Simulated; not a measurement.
**Relaxing iron (diamond)**

The calculation used an electronic-structure code, DFT, revPBE, plane waves (420 eV) with PAW, scalar-relativistic. (PAW data from PBE, frozen cores regenerated.)

k-point mesh 11×11×11, Fermi-Dirac smearing 0.1 eV, no spin polarisation. Cell and atoms relax.

Starting structure:

```
Fe
1.0
     0.00000    2.51451    2.51451
     2.51451    0.00000    2.51451
     2.51451    2.51451    0.00000
Fe
2
Direct
  0.12500 0.12500 0.12500
  0.87500 0.87500 0.87500
```

Problem. The pressure at the start is -9.2 GPa. By how much does the volume change?

Solution. From 15.90 to 14.75 Å³ per atom, -7.2 %. The final cell has a = 4.905 Å.

Problem. How much energy does the relaxation gain?

Solution. 35.2 meV per atom.

Path of the relaxation (the plane waves are chosen anew near the end, which can shift the energy a little):

```csv
step,E − E(final) (meV/atom),V (Å³/atom),P (GPa),max force (eV/Å)
0,35.21,15.899,-9.19,0.000
1,5.96,15.218,-4.22,0.000
2,-0.49,14.685,0.66,0.000
3,-0.60,14.755,-0.04,0.000
4,0.00,14.755,-0.01,0.000
```

Spin polarisation is off here; a magnetic state may lie lower.

Cost: the revPBE relaxation behind this (2 atoms in its input) took 4.7 s of wall time on 2 threads of Arm Neoverse V1. The host was shared with other jobs. The program was a development build.
